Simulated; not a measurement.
**A trial form of Cs4La3B**

Method: DFT PBE, scalar-relativistic, plane waves, PAW. Cutoff 420 eV, Gaussian smearing, Γ-centred meshes. Cell and atoms relax first on a coarse mesh, the cell is then made exact in the group found at 0.06 to 0.08 Å, and last on a converged mesh; the steps can't lower the symmetry of their start. No spin polarisation.

The cell of Cs4La3B is invented: random cell by space group and Wyckoff sites (Cmmm, No. 65). The dimensions are guesses.

```yaml
crystal:
  lattice:
    - [3.80446, -4.04878, 0.00000]
    - [3.80446, 4.04878, 0.00000]
    - [0.00000, 0.00000, 12.17778]
  atoms:
    - { symbol: Cs, position: [0.00000, 0.50000, 0.20125] }
    - { symbol: Cs, position: [0.50000, 0.00000, 0.79875] }
    - { symbol: Cs, position: [0.00000, 0.50000, 0.79875] }
    - { symbol: Cs, position: [0.50000, 0.00000, 0.20125] }
    - { symbol: La, position: [0.00000, 0.50000, 0.50000] }
    - { symbol: La, position: [0.50000, 0.00000, 0.50000] }
    - { symbol: La, position: [0.50000, 0.50000, 0.50000] }
    - { symbol: B, position: [0.00000, 0.00000, 0.50000] }
```

The zero of energy is the elements' standard structures at the same level; no fitted shifts are applied.

Question: What does it relax into?

Answer: The symmetry goes from Cmmm (No. 65) to P4/mmm (No. 123). The volume per atom grows by 21.4 %, from 46.9 to 56.9 Å³. The shortest distance goes from 2.78 Å (La–B and La–La) to 3.01 Å (La–B and La–La). Conventional cell: a = 6.021 Å, c = 12.563 Å. Cs is surrounded by 1 La at 3.82 Å, 4 Cs at 4.26 Å, 2 B at 4.87 Å, 2 La at 4.87 Å and 1 Cs at 4.92 Å; La on a site of symmetry mmm is surrounded by 2 B at 3.01 Å, 2 La at 3.01 Å, 2 Cs at 3.82 Å and 4 La at 4.26 Å; around La on a site of symmetry 4/mmm lie 4 La at 3.01 Å, 4 B at 4.26 Å and 8 Cs at 4.87 Å; B has 4 La at 3.01 Å, 4 La at 4.26 Å and 8 Cs at 4.87 Å.

```yaml
crystal:
  lattice:
    - [6.02120, 0.00000, 0.00000]
    - [0.00000, 6.02120, 0.00000]
    - [0.00000, 0.00000, 12.56280]
  atoms:
    - { symbol: Cs, position: [0.00000, 0.50000, 0.19569] }
    - { symbol: Cs, position: [0.50000, 0.00000, 0.80431] }
    - { symbol: Cs, position: [0.00000, 0.50000, 0.80431] }
    - { symbol: Cs, position: [0.50000, 0.00000, 0.19569] }
    - { symbol: La, position: [0.00000, 0.50000, 0.50000] }
    - { symbol: La, position: [0.50000, 0.00000, 0.50000] }
    - { symbol: La, position: [0.50000, 0.50000, 0.50000] }
    - { symbol: B, position: [0.00000, 0.00000, 0.50000] }
```

Question: Give its energy and gap.

Answer:

| Item | Value |
| --- | --- |
| Formation energy | +0.67 eV/atom |
| Gap on the 6×6×4 mesh of the 8-atom cell | 0 eV (a metal) |

It can't be a ground state, since the elements alone are lower.

The last run used Gaussian smearing of 0.10 eV. The cell is a metal run without spin; a magnetic state may lie lower. Symmetry constrained the relaxation, so the result can be a saddle point. Another cell of the same search, in P1, lies 0.40 eV/atom lower, so this cell isn't the stable form at this level.

Cost: 3 of the runs behind this (PBE cell relaxation; inputs of 8 atoms) needed 71 s to 10 min of wall time each, on 1 to 4 threads of Arm Neoverse V1. Launch command of the longest: `dft run input.yaml --threads 1 --pin off --max-ram 2560MiB --backend cpu --events-out ev --progress --plain --runs-dir out`. The hosts were shared, and the program was a development build.
